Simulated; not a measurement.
Nb2O5 under strain — O-17 NMR of the central transition

Cell: an entry of the Crystallography Open Database (COD), relaxed with PBE at fixed cell and then changed (z compressed by 3 %, ions relaxed).

```yaml
crystal:
  lattice:
    - [6.36500, -2.44000, 0.00000]
    - [6.36500, 2.44000, 0.00000]
    - [-1.44372, 0.00000, 5.20821]
  atoms:
    - { symbol: Nb, position: [0.37701, 0.90001, 0.74507] }
    - { symbol: Nb, position: [0.09999, 0.62299, 0.75493] }
    - { symbol: Nb, position: [0.62299, 0.09999, 0.25493] }
    - { symbol: Nb, position: [0.90001, 0.37701, 0.24507] }
    - { symbol: O, position: [0.45467, 0.33213, 0.54675] }
    - { symbol: O, position: [0.66787, 0.54533, 0.95325] }
    - { symbol: O, position: [0.54533, 0.66787, 0.45325] }
    - { symbol: O, position: [0.33213, 0.45467, 0.04675] }
    - { symbol: O, position: [0.71627, 0.87170, 0.86944] }
    - { symbol: O, position: [0.12830, 0.28373, 0.63056] }
    - { symbol: O, position: [0.28373, 0.12830, 0.13056] }
    - { symbol: O, position: [0.87170, 0.71627, 0.36944] }
    - { symbol: O, position: [0.09114, 0.90886, 0.75000] }
    - { symbol: O, position: [0.90886, 0.09114, 0.25000] }
```

Sites (sets of like atoms) are named by element and the number of their first atom in this list.

Level of theory: DFT, PBE, plane waves and PAW, scalar-relativistic, 420 eV cutoff, Γ-centred 5×5×5 k-points, Fermi–Dirac smearing 0.02 eV.

O-17 has I = 5/2 and Q = -25.58 mb (Pyykkö 2018); at 11.7 T its Larmor frequency is ν₀ = 67.6 MHz. Only the quadrupole interaction is simulated: positions count from each site's isotropic chemical shift, and J coupling is left out, as are shift anisotropy and dipolar coupling, which fast spinning averages.

Simulated pattern of one O site (fast magic-angle spinning, Gaussian broadening 0.03 kHz):

offset (kHz), height and a bar:
```
  -0.9456          0 
  -0.9051          5 #
  -0.8645          8 ##
  -0.8240          8 ###
  -0.7835          9 ###
  -0.7430          9 ###
  -0.7024         10 ###
  -0.6619         19 ######
  -0.6214         39 ############
  -0.5809         48 ##############
  -0.5404         70 #####################
  -0.4998         92 ############################
  -0.4593         69 #####################
  -0.4188         62 ###################
  -0.3783         61 ##################
  -0.3378         62 ###################
  -0.2972         67 ####################
  -0.2567         80 ########################
  -0.2162        100 ##############################
  -0.1757         74 ######################
  -0.1351         61 ##################
  -0.0946         53 ################
  -0.0541         19 ######
  -0.0136          0
```

Question: Which |C_Q| and η does the pattern imply?

Answer: The pattern spans 0.848 kHz before broadening and its centre of gravity is at -0.369 kHz, which fixes P_Q; the places of the horns and steps fix η. That gives P_Q = 2.04 MHz, |C_Q| = 2.01 MHz and η = 0.31, the values that the calculation gives site O9 (3 Nb at 1.95–2.18 Å). The other sites have |C_Q| = 0.745, 1.29 MHz. The sign of C_Q can't be read from the pattern.

Without spin–orbit coupling (the program notes it for Nb) the gradients can shift by some per cent, and by up to a factor of two, as the program warns. At this changed cell the PBE pressure is 9 GPa.

The run behind this (14 atoms in its input) took 23 s of wall time on 4 threads of Intel Xeon Platinum 8488C (Sapphire Rapids), with a peak memory of 0.89 GiB. Launch command: `dft run input.yaml --threads 4 --pin off --max-ram 8192MiB --backend cpu --events-out ev --progress --plain --runs-dir out`. The host was shared, so the time is rough. The program was a development build.
